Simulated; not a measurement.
Computed with DFT PBE, scalar-relativistic, plane waves, PAW. All cells share a 420 eV cutoff and Γ-centred k meshes spaced at most about 0.3 Å⁻¹ (about 0.25 or finer for metals, 2π included). No spin polarisation.

Each guess is relaxed in cell and atoms at zero pressure, on a coarse mesh first where it starts far from rest and then on a converged one. The steps can't lower the symmetry of the start, but it can rise. Energies are static (0 K, no zero-point motion).

Two unrelaxed guesses for Na₃Nb₂O:

A.

```xyz
6
Lattice="3.1891 0.0000 0.0000 0.0000 3.1891 0.0000 0.0000 0.0000 9.6554" Properties=species:S:1:pos:R:3 pbc="T T T"
Na    0.0000    0.0000    8.1016
Na    0.0000    0.0000    1.5538
Na    0.0000    0.0000    4.8277
Nb    1.5945    1.5945    3.1363
Nb    1.5945    1.5945    6.5191
O     1.5945    1.5945    0.0000
```

B.

```xyz
6
Lattice="2.4264 -5.2166 0.0000 2.4264 5.2166 0.0000 0.0000 0.0000 3.8081" Properties=species:S:1:pos:R:3 pbc="T T T"
Na    2.4264    0.0000    0.0000
Na    2.4264   -3.7236    1.9040
Na    2.4264    3.7236    1.9040
Nb    2.4264   -1.6641    1.9040
Nb    2.4264    1.6641    1.9040
O     0.0000    0.0000    0.0000
```

Problem. Which guess leads to the lower structure, and by how much?

Solution. B ends lower, by 50 meV/atom. A: P4/mmm at 16.4 Å³/atom → P4/mmm at 18.5 Å³/atom; B: Cmmm at 16.1 Å³/atom → Cmmm at 20.5 Å³/atom. Counting Na or Nb atoms around O (for each partner element, those within 1.25 times its shortest distance or 1.15 times the sum of covalent radii, where it is the nearest in units of that sum or under 1.3), the end of A has O 8 and the end of B has O 6. End of A. Conventional cell: a = 2.720 Å, c = 14.965 Å. Na on a site of symmetry 4mm has 4 O at 2.33 Å and 5 Na at 2.62–2.72 Å; around Nb lie 4 Nb at 2.72 Å and 4 Na at 3.52 Å; O has 8 Na at 2.33 Å and 4 O at 2.72 Å; 1 more site not described. End of B. Conventional cell: a = 4.567 Å, b = 18.789 Å, c = 2.871 Å. Around Na on a site of symmetry mmm lie 2 O at 2.28 Å, 2 Na at 2.87 Å and 8 Na at 3.20 Å; around Nb lie 2 Nb at 2.50 Å, 2 Nb at 2.87 Å and 3 Na at 3.36–3.48 Å; O has 6 Na at 2.25–2.28 Å and 2 O at 2.87 Å; 1 more site not described.

Ends held by symmetry can be saddle points. Even the lowest of the cells shown lies +0.14 eV/atom against the elements. A magnetic state wasn't ruled out in cells without spin, among them Cmmm, P4/mmm. Some types were kept out of the candidates beforehand, so the set may lack a known form.
